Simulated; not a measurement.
**SCF log, GaF$_{3}$**

We look at GaF$_{3}$: a distorted, unrelaxed cell, with 8 atoms per cell.

Level of theory: DFT, r2SCAN, PAW, plane waves, scalar-relativistic in a development build ahead of 0.2.0.

Input:

```yaml
crystal:
  lattice:
    - [4.959679, 0.066564, 0.017674]
    - [-2.422193, 4.280664, -0.075196]
    - [-2.445355, 1.338502, 4.343226]
  atoms:
    - { symbol: Ga, position: [0.99929, 0.002512, 0.985707] }
    - { symbol: Ga, position: [0.50537, 0.513733, 0.504458] }
    - { symbol: F, position: [0.150673, 0.626871, 0.255886] }
    - { symbol: F, position: [0.377199, 0.308786, 0.230577] }
    - { symbol: F, position: [0.738156, 0.848181, 0.246984] }
    - { symbol: F, position: [0.881363, 0.385046, 0.758964] }
    - { symbol: F, position: [0.61835, 0.713166, 0.768472] }
    - { symbol: F, position: [0.240478, 0.129193, 0.751676] }
hamiltonian:
  xc: r2scan
  pseudopotentials: { kind: paw }
basis:
  ecutwfc: 500
kpoints:
  mp_grid: { grid: [3, 3, 3] }
scf:
  occupations: { method: gaussian, width: 0.05 }
  lower_state_search: "off"
  algorithm: density_mixing
  max_iter: 70
  mixing: { algorithm: anderson, ndim: 8, beta: 0.3 }
output:
  forces: true
  stress: true
```

Launched as:
```sh
dft run input.yaml --threads 2 --pin off --max-ram 5120MiB --backend cpu --events-out ev --progress --plain --runs-dir out
```

What the program printed (shortened):

```
Pseudopotentials: kind: paw
Pseudopotential: Ga, paw, valence charge 13, recommended cutoff 500 eV (meta_gga), Ga.paw
Pseudopotential: F, paw, valence charge 7, recommended cutoff 500 eV (meta_gga), F.paw
Functional definition: r2SCAN
Crystal: 8 atoms, lattice volume = 93.549 Å³
Basis set: ecut = 500 eV, 2361 PW (Γ), exchange–correlation on 160×144×160 points (64 copies of the dense FFT grid, shifted against one another)
Bands: 42, of which v1, the nominal top of the filled ones, is band 34 counted from 1 (33 counted from 0)
Symmetry: 1 space group operations
Space group: P1 (ITA 1), of the structure as read, at distance tolerance 4.5e-5 Å
k-points: 14 of 27 (time reversal used)
Non-local potential: Ga, projectors of the file, l = 0: 2, l = 1: 2, l = 2: 3, l = 3: 1
Non-local potential: F, projectors of the file, l = 0: 2, l = 1: 2, l = 2: 1
PAW frozen core: Ga, regenerated for the run's functional (the file was generated under x = pbe(κ = 0.804, μ = 0.2195149727645171), c = pbe(β = 0.06672455060314922))
PAW frozen core: F, regenerated for the run's functional (the file was generated under x = pbe(κ = 0.804, μ = 0.2195149727645171), c = pbe(β = 0.06672455060314922))
Initial density: superposition of atomic densities (neutral atoms: chi_scale 0, normalization atom), corrected by the library's trained network
Initial wavefunctions: pseudopotential atomic-orbital guess
Functional: x = r2scan, c = r2scan; τ floored in thin density (d = 2e-4 eV/Å³)
SCF iter   1: F=-12444.091841 eV  HF=-12444.044707 eV  |F-HF|=4.71e-2  |Δ(HF+E_count)|=         —  Δρ=1.29e-2  dr2=8.65e-2  dr2_τ=2.21e-1  ethr=1.77e-3  ⟨swp⟩=5.9  Hψ=2284  notcnv=0  defer=2
preconditioner: auto → Resta (q_TF=auto, 2.587 Å⁻¹)  ε∞=3.2  [insulator: Δε(μ)=5.813 eV  Ē_g=21.379 eV  σ=0.050 eV  W_gap=1.00  n_scr=26 (ndim 8)  ℏωp=31.7 eV  f_vac=0.172  D(μ)=0.00/eV (n_scr^D=0)  ε∞_Penn≈3.2]
SCF iter   2: F=-12444.118478 eV  HF=-12444.128849 eV  |F-HF|=1.04e-2  |Δ(HF+E_count)|=   8.41e-2  Δρ=8.29e-3  dr2=3.43e-2  dr2_τ=1.82e-3  ethr=1.27e-4  ⟨swp⟩=3.4  Hψ=1312  notcnv=0  defer=37  κ⁻¹=1.0e0(r=1)
SCF iter   3: F=-12444.125497 eV  HF=-12444.126376 eV  |F-HF|=8.80e-4  |Δ(HF+E_count)|=   2.47e-3  Δρ=4.24e-3  dr2=6.89e-3  dr2_τ=6.11e-4  ethr=5.04e-5  ⟨swp⟩=3.0  Hψ=1074  notcnv=0  defer=23  κ⁻¹=3.8e-2(r=2)
automatic band count: iteration 3 solves 41 bands in place of 42: the levels show a gap, and the empty bands left out lie too high to hold charge; the band table lists the bands solved (type scf.n_extra_bands for more)
SCF iter   4: F=-12444.125779 eV  HF=-12444.126107 eV  |F-HF|=3.28e-4  |Δ(HF+E_count)|=   2.69e-4  Δρ=2.10e-3  dr2=1.30e-3  dr2_τ=2.38e-4  ethr=1.01e-5  ⟨swp⟩=1.0  Hψ=607  notcnv=0  defer=23  κ⁻¹=5.5e-4(r=3)
SCF iter   5: F=-12444.125925 eV  HF=-12444.125911 eV  |F-HF|=1.37e-5  |Δ(HF+E_count)|=   1.96e-4  Δρ=2.37e-4  dr2=1.37e-5  dr2_τ=5.41e-6  ethr=1.92e-6  ⟨swp⟩=2.9  Hψ=1167  notcnv=0  defer=23  κ⁻¹=1.3e-5(r=4)
SCF iter   6: F=-12444.125929 eV  HF=-12444.125918 eV  |F-HF|=1.07e-5  |Δ(HF+E_count)|=   7.17e-6  Δρ=1.62e-4  dr2=6.60e-6  dr2_τ=2.74e-6  ethr=2.01e-8  ⟨swp⟩=2.0  Hψ=691  notcnv=0  defer=23  κ⁻¹=4.2e-6(r=5)
SCF iter   7: F=-12444.125930 eV  HF=-12444.125929 eV  |F-HF|=7.47e-7  |Δ(HF+E_count)|=   1.08e-5  Δρ=5.99e-5  dr2=1.48e-6  dr2_τ=2.76e-7  ethr=9.70e-9  ⟨swp⟩=3.2  Hψ=1255  notcnv=0  defer=23  κ⁻¹=6.7e-7(r=6)
SCF iter   8: F=-12444.125930 eV  HF=-12444.125930 eV  |F-HF|=5.90e-8  |Δ(HF+E_count)|=   1.20e-6  Δρ=1.30e-5  dr2=1.07e-7  dr2_τ=1.13e-8  ethr=2.18e-9  ⟨swp⟩=2.0  Hψ=899  notcnv=0  defer=23  κ⁻¹=8.8e-8(r=7)
SCF iter   9: F=-12444.125930 eV  HF=-12444.125930 eV  |F-HF|=2.71e-8  |Δ(HF+E_count)|=   4.27e-8  Δρ=7.62e-6  dr2=2.52e-8  dr2_τ=3.95e-9  ethr=1.47e-10  ⟨swp⟩=4.0  Hψ=1785  notcnv=0
SCF 1 converged in 9 iterations: F = -12444.125930 eV  dr2 = 2.52e-8
  greatest PAW one-centre occupation: 0.998 electrons in one spin orbital (limit 2), on the Ga atom at site 1 (counted from 0), in its partial waves of l = 2
SCF converged after 9 iterations
Stability not checked: this state was not tested for a lower state beside it, because the mixer in use, unlike msr1, does not test its closes by its own steps (another_mixer; see scf.mixing.algorithm and scf.lower_state_search)
Free energy (F): -12444.125930 eV
Harris-Foulkes:  -12444.125930 eV  (|F-HF|=2.71e-8)
Internal energy: -12444.125930 eV  (E = F + TS)
E sigma→0 (E₀):  -12444.125930 eV
Fermi energy:    4.191105 eV
--- Per-component energies (eV) ---
  E_band       = -469.684088
  E_kinetic    = 1480.311743
  E_local      = -7973.334860  (includes V_loc(G=0)·N_el)
  E_nonlocal   = 1318.208473
  E_hartree    = 3387.249409
  E_xc         = -593.021410
  E_vxc        = -805.435450  (∫ρ·V_xc dr)
  E_paw        = -5257.502987  (= ΣΔE_a)
  E_vpaw       = -1319.932746  (= ΣTr[D̂ρ^β])
  E_aug_tail   = 0.006249  (compensation charges beyond the density's cutoff)
  E_vtau       = 55.987699  (kinetic-family band-sum trace: ∫τ·v_τ [+ j·A + Jᵃ·Aᵃ] dr)
  E_ewald      = -4804.548058
  E_core_change = -1.494489  (= ΣΔE_core)
  E_smearing   = -0.000000  (= −TS)
  E_closure    = 0.000000  (closes the sum)
  Σ components = -12444.125930   (vs F -12444.125930, Δ=0.00e0)
--- Forces (eV/Å), atoms counted from 1 ---
  atom   1  Ga    -0.89530088     0.36189386     1.53931347
  atom   2  Ga     1.10300541    -1.28586301     0.07804541
  atom   3  F     -2.01253360     1.15844873    -1.12293804
  atom   4  F      0.45297430    -2.68020681    -0.53352791
  atom   5  F      1.13421490     1.38420166    -0.59597253
  atom   6  F     -0.02049046    -0.91342104     0.04408552
  atom   7  F     -0.40024279     2.05768863     1.04151560
  atom   8  F      0.63837818    -0.08271246    -0.45074027
  max |Σ_I F_I| component: 2.19e-4 eV/Å
--- Stress (GPa, compression-positive) ---
        2.446614      -3.134380      -1.410787
       -3.134387       1.871406       4.961985
       -1.410786       4.961984       2.619049
  P = ⅓ Tr σ = 2.3124 GPa (23.124 kbar)
```

Gaps of semilocal functionals run low against measured ones.

The run took 15 s on 2 threads of Arm Neoverse V1, on a shared host, peak memory 0.55 GiB.
